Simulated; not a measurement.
# Structure optimisation: calcium, omega (AlB2-type)

Theory: DFT, LDA (PW92), plane waves (420 eV) with PAW, scalar-relativistic. The PAW files were generated under PBE, with cores re-solved for the functional.

k-point mesh 6×6×8, Fermi-Dirac smearing 0.1 eV, no spin polarisation. Cell and atoms relax.

Starting structure:

```yaml
crystal:
  lattice:
    - [6.2706255792, 0.0, 0.0]
    - [-3.1353127896, 5.4305210492, 0.0]
    - [0.0, 0.0, 3.8438934801]
  atoms:
    - { symbol: Ca, position: [0.0, 0.0, 0.0] }
    - { symbol: Ca, position: [0.3333333333, 0.6666666667, 0.5] }
    - { symbol: Ca, position: [0.6666666667, 0.3333333333, 0.5] }
hamiltonian:
  xc: lda
  pseudopotentials:
    kind: paw
    paw:
      Ca: "pseudopotentials/Ca.paw"
basis:
  ecutwfc: 420
  fft_grid_basis: typed
kpoints:
  mp_grid: { grid: [6, 6, 8], shift: [0, 0, 0] }
magnetization:
  spin_polarized: false
scf:
  occupations: { method: fermi_dirac, width: 0.1 }
relax:
  max_steps: 60
  f_tol: 0.01
  cell: {}
```

Question: The pressure at the start is -1.9 GPa. By how much does the volume change?

Answer: From 43.63 to 38.45 Å³ per atom, -11.9 %. The final cell has a = 6.067 Å, c = 3.619 Å (c/a = 0.596).

Question: How much energy does the relaxation gain?

Answer: 35.1 meV per atom.

Path of the relaxation (the plane waves are chosen anew near the end, which can shift the energy a little):

```json
{"step": "0", "E − E(final) (meV/atom)": "35.13", "V (Å³/atom)": "43.632", "P (GPa)": "-1.90", "max force (eV/Å)": "0.000"}
{"step": "1", "E − E(final) (meV/atom)": "11.20", "V (Å³/atom)": "41.235", "P (GPa)": "-1.15", "max force (eV/Å)": "0.000"}
{"step": "2", "E − E(final) (meV/atom)": "0.24", "V (Å³/atom)": "37.999", "P (GPa)": "0.21", "max force (eV/Å)": "0.000"}
{"step": "3", "E − E(final) (meV/atom)": "-0.03", "V (Å³/atom)": "38.455", "P (GPa)": "-0.01", "max force (eV/Å)": "0.000"}
{"step": "4", "E − E(final) (meV/atom)": "0.00", "V (Å³/atom)": "38.455", "P (GPa)": "-0.01", "max force (eV/Å)": "0.000"}
```

Cost: the run behind this (3 atoms in its input) took 7.6 s of wall time on 2 threads of Intel Xeon 6975P-C (Granite Rapids). The host was shared, and the program was a development build.
